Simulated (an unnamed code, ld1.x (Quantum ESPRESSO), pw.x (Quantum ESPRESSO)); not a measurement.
lithium (Li): does the TM potential hold in the solid?

- Element: lithium (Li)
- Generator: ld1.x (Quantum ESPRESSO) 7.5
- Type: norm-conserving Troullier–Martins (Kleinman–Bylander form)
- Functional: LDA (PW92)
- Relativity: scalar-relativistic
- Frozen core: [He]
- Valence charge: 1
- Reference configuration: 2s1 2p0
- Partial waves: 2s (bound): rc 3.55 bohr; 2p (bound, empty): rc 4.20 bohr; 3d channel at 0.35 Ry: rc 3.20 bohr
- Local potential: all-electron potential smoothed inside 2.40 bohr (lloc = -1)
- Core correction: Bessel-smoothed model core, default radius (core density twice the valence density)

Atomic tests: cutoffs needed: 6 Ry and 6 Ry (the cutoffs (Ry, on a coarse ladder) from which the occupation-weighted sum of valence levels, in a spherical-Bessel basis at the reference potential, stays within 10 and 1 mRy of its value at 400 Ry); ghost test: no extra level below or beside the all-electron valence levels (s, p, d, f tested) (spherical-Bessel basis up to 400 Ry, 20 bohr box); largest excitation error: -9.7 meV (all-electron minus pseudo) for 2s0 2p1, out of 2 test configurations.

Crystal test: fcc Li in pw.x 7.5, no spin, 13³ k-points, Fermi–Dirac smearing 0.01 Ry, cutoffs 50/200 Ry. The reference is all-electron LAPW (unnamed code) with the same functional, mesh and smearing; V0 and B0 come from Birch–Murnaghan fits to the pressures at five volumes. Errors are pseudo minus all-electron; Δ is the rms difference of the E(V) curves that follow from these fits, minima aligned, over ±6 % about the mean V0. Mesh and smearing are coarse, so the numbers serve the comparison and aren't converged zero-temperature values; the lattice is a test structure that the element need not adopt.

All-electron: a0 = 4.237 Å (V0 = 19.01 Å³/atom), B0 = 14.9 GPa.

Q: How far does the potential miss the all-electron equation of state?

A: mean pressure error (GPa): -0.76. The pressure does not cross zero within the volumes sampled, so no fit is given. The largest radius (4.20 bohr) exceeds half the bond length (2.83 bohr), so the spheres overlap, which is one possible source of error among others. This is a poor potential for the solid.

```
V (Å³/atom)  P all-electron (GPa)  P pseudo (GPa)
     18.111                  0.78           -0.12
     18.587                  0.35           -0.48
     19.064                 -0.04           -0.80
     19.541                 -0.39           -1.08
     20.017                 -0.70           -1.34
```

Q: At the middle volume, how do free energy and pressure move when the wave cutoff is lowered (ecutrho kept at four times it)?

A:

| cutoff (Ry) | shift of F (meV/atom) | shift of P (GPa) |
| --- | --- | --- |
| 22 | +0.0 | +0.00 |
| 30 | +0.0 | +0.00 |
| 40 | -0.0 | +0.00 |

Input at the middle volume:

```
&control
  calculation='scf', prefix='x', pseudo_dir='./', outdir='./tmp', tstress=.true., disk_io='none'
/
&system
  ibrav=0, nat=1, ntyp=1, ecutwfc=50, ecutrho=200, nbnd=7,
  occupations='smearing', smearing='fd', degauss=0.01
/
&electrons
  conv_thr=1e-09, mixing_beta=0.4, electron_maxstep=70
/
ATOMIC_SPECIES
Li 1.0 Li.UPF
CELL_PARAMETERS angstrom
  0.00000000 2.12028713 2.12028713
  2.12028713 0.00000000 2.12028713
  2.12028713 2.12028713 0.00000000
ATOMIC_POSITIONS crystal
Li 0.0000 0.0000 0.0000
K_POINTS automatic
13 13 13 0 0 0
```

```bash
pw.x < Li.scf.in > Li.scf.out
```

Lines of the output:

```
Message from routine setup:
     using ibrav=0 with symmetry is DISCOURAGED, use correct ibrav instead
     lattice parameter (alat)  =       5.6664  a.u.
     unit-cell volume          =     128.6502 (a.u.)^3
     number of electrons       =         1.00
     number of Kohn-Sham states=            7
     kinetic-energy cutoff     =      50.0000  Ry
     charge density cutoff     =     200.0000  Ry
     scf convergence threshold =      1.0E-09
     Exchange-correlation= PW
     number of k points=    84  Fermi-Dirac smearing, width (Ry)=  0.0100
     iteration #  1     ecut=    50.00 Ry     beta= 0.40
     total energy              =      -0.97092845 Ry
     estimated scf accuracy    <       0.00048051 Ry
     iteration #  2     ecut=    50.00 Ry     beta= 0.40
     total energy              =      -0.97087071 Ry
     estimated scf accuracy    <       0.00016956 Ry
     iteration #  3     ecut=    50.00 Ry     beta= 0.40
     total energy              =      -0.97087148 Ry
     estimated scf accuracy    <          4.2E-09 Ry
     iteration #  4     ecut=    50.00 Ry     beta= 0.40
     the Fermi energy is     0.4957 ev
!    total energy              =      -0.97087149 Ry
     estimated scf accuracy    <          8.1E-10 Ry
     smearing contrib. (-TS)   =      -0.00230587 Ry
     The total energy is F=E-TS. E is the sum of the following terms:
     one-electron contribution =       0.43755534 Ry
     hartree contribution      =       0.00116374 Ry
     xc contribution           =      -0.83514414 Ry
     ewald contribution        =      -0.57214056 Ry
     convergence has been achieved in   4 iterations
          total   stress  (Ry/bohr**3)                   (kbar)     P=       -7.97
     Message from routine punch:
     Nothing written, as per user request (disk_io='none')
```

The run at the middle volume (84 k-points, 4 iterations) took about 3.1 s on one core of a shared host (Neoverse-V1, 32 threads, 247 GiB, load 32).
